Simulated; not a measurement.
The elements of this relaxed trial crystal are hidden behind letters.

```
lattice vectors (Å)
  -2.0603    2.0603    4.1306
   2.0603   -2.0603    4.1306
   2.0603    2.0603   -4.1306
fractional positions
X 0.0000 0.0000 0.0000
Z 0.7500 0.2500 0.5000
Z 0.2500 0.7500 0.5000
Z 0.5000 0.5000 0.0000
Q 0.0000 0.5000 0.5000
Q 0.7628 0.7628 0.0000
Q 0.5000 0.0000 0.5000
Q 0.2372 0.2372 0.0000
```

Method: DFT PBE, scalar-relativistic, plane waves, PAW. The final run on the 8-atom cell used 420 eV, a Γ-centred 12×12×12 mesh, 0.10 eV smearing and collinear spin.

* Space group: I4/mmm (No. 139)
* Conventional cell: a = 4.121 Å, c = 8.261 Å
* Volume per atom: 8.77 Å³
* Density: 5.58 g/cm³
* Energy over the elements: −0.95 eV/atom
* Gap on the 12×12×12 mesh of the 8-atom cell: 0 eV (a metal)
* Net moment per atom: 0.08 μB

Energies are uncorrected and count from the elements' standard states at the same level.

Q: X is a p-block element of period 3, Z is a d-block element of period 4 and Q is a p-block element of period 2. Which elements are they?

A: X = Al, Z = V, Q = N, so the formula is AlV3N4. Density times volume gives a mean mass of 5.58 × 8.77/1.6605 = 29.5 u per atom, and this set has 29.5 u. Al is surrounded by 6 N at 1.96–2.06 Å and 12 V at 2.91–2.92 Å; V on a site of symmetry -4m2 has 6 N at 2.06–2.07 Å, 8 V at 2.91–2.92 Å and 4 Al at 2.92 Å; N on a site of symmetry mmm has 2 Al at 2.06 Å and 4 V at 2.06–2.07 Å; 2 more sites not described. Other sets within the hints have nearly the same mass, so mass alone doesn't settle it; this one was computed.

The magnetic state reached may not be the lowest. A structure relaxed within its symmetry needn't be a true minimum. Another cell of AlV3N4 relaxed alike but without spin, in P-6m2, lies 43 meV/atom lower, so this cell isn't the stable form at this level.

Wall times with 8 atoms in the input, where recorded: PBE single point, 75 s; PBE cell relaxation (3 runs), 4.2 to 23 min each. They ran on one thread of Intel Xeon at 2.5 GHz (Skylake/Cascade Lake). Launch command: `dft run input.yaml --threads 1 --pin off --max-ram 2560MiB --backend cpu --events-out ev --progress --plain --runs-dir out`. The times give a sense of scale, and aren't a controlled comparison. The hosts were shared, so the times are rough. The program was a development build.
